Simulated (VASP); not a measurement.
# KBr: molecular dynamics with a monitored distance, by stops when the distance exceeds

KBr, Fm-3m (no. 225), 8 atoms in the cell. PBE, molecular dynamics; PAW potentials Br, K_pv (PBE set).

| Stops when the distance exceeds (Å) | Largest distance met (Å) | Steps run | Mean temperature (K) | Time (s) |
|---|---|---|---|---|
| 3.498 | 3.316 | 80 | 728 | 129 |
| 5.28 | 3.316 | 80 | 728 | 122 |

Limits: 160 fs of 8 atoms are too short for converged averages; the distance is that to the nearest periodic copy, which so small a cell caps.

## Input of the first row

INCAR:
```
SYSTEM = KBr
GGA = PE
PREC = Normal
ENCUT = 220
EDIFF = 1E-5
NELMIN = 4
NELM = 60
ALGO = Normal
LREAL = Auto
LASPH = .TRUE.
ISMEAR = 0
SIGMA = 0.05
ISYM = 0
LWAVE = .FALSE.
LCHARG = .FALSE.
IBRION = 0
NSW = 80
POTIM = 2.0
TEBEG = 600
TEEND = 600
ISIF = 2
MDALGO = 1
ANDERSEN_PROB = 0.05
RANDOM_SEED = 432504 0 0
VALUE_MAX = 3.498
VALUE_MIN = 1.65
KPAR = 2
```

KPOINTS:
```
k-points
0
Monkhorst-Pack
  2 2 2
```

ICONST:
```
R 1 8 7
```

POSCAR:
```
KBr
1.0
    6.6000000000      0.0000000000      0.0000000000
    0.0000000000      6.6000000000      0.0000000000
    0.0000000000      0.0000000000      6.6000000000
Br K
4 4
Direct
    0.5000000000      0.0000000000      0.0000000000
    0.5000000000      0.5000000000      0.5000000000
    0.0000000000      0.0000000000      0.5000000000
    0.0000000000      0.5000000000      0.0000000000
    0.0000000000      0.0000000000      0.0000000000
    0.0000000000      0.5000000000      0.5000000000
    0.5000000000      0.0000000000      0.5000000000
    0.5000000000      0.5000000000      0.0000000000
```

Commands:
```
cat potpaw_PBE.64/Br/POTCAR potpaw_PBE.64/K_pv/POTCAR > POTCAR
mpirun -np 2 vasp_std > vasp.out
```

Changes of the last row against the first:
```
- VALUE_MAX = 3.498
+ VALUE_MAX = 5.28
```

VASP 6.6.1 took 129 s on 2 cores (AMD EPYC 9R45 (Zen 5)), a shared host.
